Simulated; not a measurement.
Theory: DFT PBE, scalar-relativistic, plane waves, PAW. All cells share a 420 eV cutoff and Γ-centred k meshes spaced at most about 0.3 Å⁻¹ (about 0.25 or finer for metals, 2π included). No spin polarisation.

All energies are static (0 K, no zero-point motion).

Two forms of Zr5TiN6 were relaxed alike.

A.

```
Zr Ti N
1.0
     3.15507    0.00000    0.00000
    -1.57754    2.73238    0.00000
     0.00000    0.00000   16.31788
Zr Ti N
5 1 6
Direct
  0.33333 0.66667 0.66103
  0.33333 0.66667 0.00000
  0.33333 0.66667 0.33897
  0.66667 0.33333 0.83054
  0.66667 0.33333 0.16946
  0.66667 0.33333 0.50000
  0.00000 0.00000 0.57721
  0.00000 0.00000 0.91544
  0.00000 0.00000 0.25388
  0.00000 0.00000 0.74612
  0.00000 0.00000 0.08456
  0.00000 0.00000 0.42279
```

B.

```
Zr Ti N
1.0
     3.21948    0.00000    0.00000
     0.00000    3.21948    0.00000
     0.00000    0.00000   13.62876
Zr Ti N
5 1 6
Cartesian
  0.0000 0.0000 11.3319
  1.6097 1.6097 0.0000
  0.0000 0.0000 2.2968
  1.6097 1.6097 4.6393
  1.6097 1.6097 8.9895
  0.0000 0.0000 6.8144
  0.0000 0.0000 0.0000
  1.6097 1.6097 2.3110
  0.0000 0.0000 4.6212
  1.6097 1.6097 6.8144
  0.0000 0.0000 9.0075
  1.6097 1.6097 11.3178
```

**Question.** Which is lower in energy, and by how much?

**Answer.** B is lower, by 61 meV/atom. A has space group P-6m2 (No. 187), 11.7 Å³/atom and no gap on its mesh; B has Zr and Ti ordered on rock salt sites, space group P4/mmm (No. 123), 11.8 Å³/atom and no gap. In A, Zr on a site of symmetry 3m is surrounded by 6 N at 2.28–2.29 Å, 9 Zr at 3.16–3.31 Å and 3 Ti at 3.20 Å; Ti has 6 N at 2.21 Å, 6 Ti at 3.16 Å and 6 Zr at 3.20 Å; around N on its first site lie 3 Ti at 2.21 Å, 3 Zr at 2.28 Å, 1 N at 2.52 Å and 1 N at 2.76 Å; 4 more sites not described. In B, Zr on a site of symmetry 4mm is surrounded by 6 N at 2.28–2.32 Å and 12 Zr at 3.22–3.27 Å; Ti has 6 N at 2.19–2.28 Å and 8 Zr at 3.15 Å; around N on a site of symmetry 4/mmm lie 6 Zr at 2.28–2.30 Å; 5 more sites not described. Both come from invented guesses. Shaken at random and relaxed again, B came back.

Cells without such a test can be saddle points.
